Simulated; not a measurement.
## What strain does to CaTiO3 (cubic perovskite)

CaTiO3 (cubic perovskite), relaxed with r2SCAN. The symmetry is Pm-3m (No. 221, cubic); conventional cell a = 3.852 Å, 11.43 Å³ an atom. Around Ca lie 12 O at 2.72 Å; around Ti lie 6 O at 1.93 Å; around O lie 2 Ti at 1.93 Å and 4 Ca at 2.72 Å.

The axes x, y and z are those of this cell:
```
Ca Ti O
1.0
     3.85202    0.00000    0.00000
     0.00000    3.85202    0.00000
     0.00000    0.00000    3.85202
Ca Ti O
1 1 3
Direct
  0.00000 0.00000 0.00000
  0.50000 0.50000 0.50000
  0.50000 0.50000 0.00000
  0.50000 0.00000 0.50000
  0.00000 0.50000 0.50000
```

Unstrained: The PBE gap is indirect, 1.933 eV (R to Γ), below the direct gap of 2.376 eV at Γ. The r2SCAN gap is indirect, 2.324 eV (R to Γ), below the direct gap of 2.795 eV at Γ. With HSE06 the valence top lies at R and the conduction bottom at Γ, 3.395 eV higher; the smallest vertical gap, at Γ, is 3.904 eV. Meshes: PBE 6×6×6, r2SCAN 6×6×6, HSE06 4×4×4. Strains are changes of length per length. After each strain the atoms were relaxed again with r2SCAN in this cell and within any symmetry left, so distortions that break it or need a larger cell weren't tested; points keep the names that they have in the unstrained zone. No spin polarisation and no zero-point or thermal motion; the cell was built from a prototype and may be hypothetical.

Changes of the least gap in eV (an overlap counts as a negative gap):
```csv
strain,volume change (%),space group,PBE,r2SCAN,HSE06,"energy rise, r2SCAN (meV/atom)"
uniaxial -4.0 % along z,-4.0,P4/mmm,+0.008,+0.024,+0.049,24.7
uniaxial -3.0 % along z,-3.0,P4/mmm,+0.003,+0.014,+0.033,13.4
uniaxial -2.0 % along z,-2.0,P4/mmm,-0.001,+0.008,+0.019,5.8
uniaxial -1.0 % along z,-1.0,P4/mmm,-0.001,+0.003,+0.008,1.4
uniaxial +1.0 % along z,+1.0,P4/mmm,-0.040,-0.042,-0.042,1.3
uniaxial +2.0 % along z,+2.0,P4/mmm,-0.078,-0.084,-0.082,4.9
uniaxial +3.0 % along z,+3.0,P4/mmm,-0.115,-0.124,-0.121,10.7
uniaxial +4.0 % along z,+4.0,P4/mmm,-0.150,-0.162,-0.158,18.4
```

Uniaxial -4.0 % along z, other directions held. HSE06: the gap goes from 3.395 to 3.444 eV (+0.049 eV). Stress change with r2SCAN, compression positive: xx +4.62, yy +4.62, zz +18.52 GPa.

Uniaxial -3.0 % along z, other directions held. HSE06: the gap goes from 3.395 to 3.428 eV (+0.033 eV). Stress change with r2SCAN, compression positive: xx +3.39, yy +3.39, zz +13.15 GPa.

Uniaxial -2.0 % along z, other directions held. HSE06: the gap goes from 3.395 to 3.414 eV (+0.019 eV). Stress change with r2SCAN, compression positive: xx +2.21, yy +2.21, zz +8.30 GPa.

Uniaxial -1.0 % along z, other directions held. HSE06: the gap goes from 3.395 to 3.403 eV (+0.008 eV). Stress change with r2SCAN, compression positive: xx +1.08, yy +1.08, zz +3.93 GPa.

Uniaxial +1.0 % along z, other directions held. HSE06: the gap goes from 3.395 to 3.353 eV (-0.042 eV). Stress change with r2SCAN, compression positive: xx -1.04, yy -1.04, zz -3.53 GPa.

Uniaxial +2.0 % along z, other directions held. HSE06: the gap goes from 3.395 to 3.313 eV (-0.082 eV). Stress change with r2SCAN, compression positive: xx -2.03, yy -2.03, zz -6.70 GPa.

Uniaxial +3.0 % along z, other directions held. HSE06: the gap goes from 3.395 to 3.274 eV (-0.121 eV). Stress change with r2SCAN, compression positive: xx -2.97, yy -2.97, zz -9.53 GPa.

Uniaxial +4.0 % along z, other directions held. HSE06: the gap goes from 3.395 to 3.237 eV (-0.158 eV). Stress change with r2SCAN, compression positive: xx -3.87, yy -3.87, zz -12.07 GPa.

The meshes of the hybrids are coarse, so their gaps aren't converged to the digits shown.

Wall times with 5 atoms in the input: PBE single point (9 runs), 1.1 to 1.7 s each on 2 threads; r2SCAN single point (9 runs), 2.2 to 4 s each on 2 threads; HSE06 single point (9 runs), 16 to 70 s each on one NVIDIA H100 GPU, with 2 threads. They ran on 2 threads of AMD EPYC 7R13 (Zen 3), plus one NVIDIA H100 GPU for 9 of the runs. This isn't a like-for-like benchmark. The hosts were shared, so the times are rough. The program was a development build.
